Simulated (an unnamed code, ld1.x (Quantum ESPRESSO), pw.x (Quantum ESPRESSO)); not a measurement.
From atom to crystal: ultrasoft potential for Si

Si (Z = 14), ultrasoft, made with ld1.x (Quantum ESPRESSO) 7.5 (LDA (PW92), scalar-relativistic). Core [Ne], reference 3s2 3p1 (charge +1). Waves: 3s (bound): rcut 1.25, rcutus 1.65 bohr; 3s channel at -0.15 Ry: rcut 1.25, rcutus 1.65 bohr; 3p (bound): rcut 1.40, rcutus 1.65 bohr; 3p channel at -0.05 Ry: rcut 1.40, rcutus 1.65 bohr; 3d channel at 0.2 Ry: rcut 1.10, rcutus 1.50 bohr; 3d channel at 2.7 Ry: rcut 1.10, rcutus 1.50 bohr. Local part: all-electron potential smoothed inside 1.40 bohr (lloc = -1). Core correction: none. Augmentation charge: PSQ, inside the norm-conserving radii.

Crystal test: fcc Si in pw.x 7.5, no spin, 15³ k-points, Fermi–Dirac smearing 0.01 Ry, cutoffs 40/700 Ry. The reference is all-electron LAPW (unnamed code) with the same functional, mesh and smearing; V0 and B0 come from Birch–Murnaghan fits to the pressures at five volumes. Errors are pseudo minus all-electron; Δ is the rms difference of the E(V) curves that follow from these fits, minima aligned, over ±6 % about the mean V0. Mesh and smearing are coarse, so the numbers serve the comparison and aren't converged zero-temperature values; the lattice is a test structure that the element need not adopt.

| V (Å³/atom) | P all-electron (GPa) | P pseudo (GPa) |
| --- | --- | --- |
| 13.158 | 5.68 | 4.41 |
| 13.504 | 2.89 | 1.80 |
| 13.850 | 0.45 | -0.50 |
| 14.196 | -1.71 | -2.52 |
| 14.543 | -3.61 | -4.32 |

All-electron: a0 = 3.818 Å (V0 = 13.92 Å³/atom), B0 = 90.0 GPa.

Pseudopotential: mean pressure error (GPa): -0.97; a0 (Å): 3.805; a0 error (%): -0.35; B0 error (%): -1.8; Δ (meV/atom): 2.9.

At the middle volume, how do free energy and pressure move when the wave cutoff is lowered (ecutrho held at 700 Ry)?

```
cutoff (Ry)  shift of F (meV/atom)  shift of P (GPa)
         18                  +37.6             -0.29
         24                  +14.3             -0.32
         32                   +2.8             -0.15
```

The run at the middle volume (120 k-points, 7 iterations) took about 10 s on one core of a shared host (Neoverse-V1, 32 threads, 247 GiB, load 16).
